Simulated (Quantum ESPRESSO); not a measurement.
Crystal: AlCl.

```
CELL_PARAMETERS angstrom
3.97988 0.00000 0.00000
-1.98994 3.44668 0.00000
0.00000 0.00000 6.52858
ATOMIC_POSITIONS crystal
Al 0.33333 0.66667 0.00000
Al 0.66667 0.33333 0.50000
Cl 0.33333 0.66667 0.38500
Cl 0.66667 0.33333 0.88500
```

The cell was built by a generator and needn't be a form met in nature.

Base run:

```yaml
Program: Quantum ESPRESSO 7.5
Functional: PBEsol
Potentials_or_basis: PseudoDojo 0.4.1 SR PBEsol standard
Cutoff: 789 eV
Density_cutoff: 3157 eV
k_mesh: 10 × 10 × 6, shifted
Occupations: fermi-dirac, width 0.05 eV
Spin: no spin polarisation
```

Its results: pressure 15.7 GPa; largest force 0.235 eV/Å; electronic dielectric tensor (diagonal) 30.42, 30.42, 41.36.

Task: The run is repeated on the same cell with these changes: k mesh from 10 × 10 × 6, shifted to 4 × 4 × 2, shifted. What comes out?

Result: Pressure 15.2 GPa; largest force 0.307 eV/Å; electronic dielectric tensor (diagonal) 20.36, 20.36, 21.60.

Caveats: some runs use coarse meshes; the cell is more than 3 GPa from zero pressure, which shifts response properties.

Of two timed runs behind this (inputs of 4 atoms), the shorter took 60 s of wall time and the longer 10 min, on one thread of Intel Xeon Platinum 8259CL (Skylake/Cascade Lake). The hosts were shared with other jobs, which can slow a run.
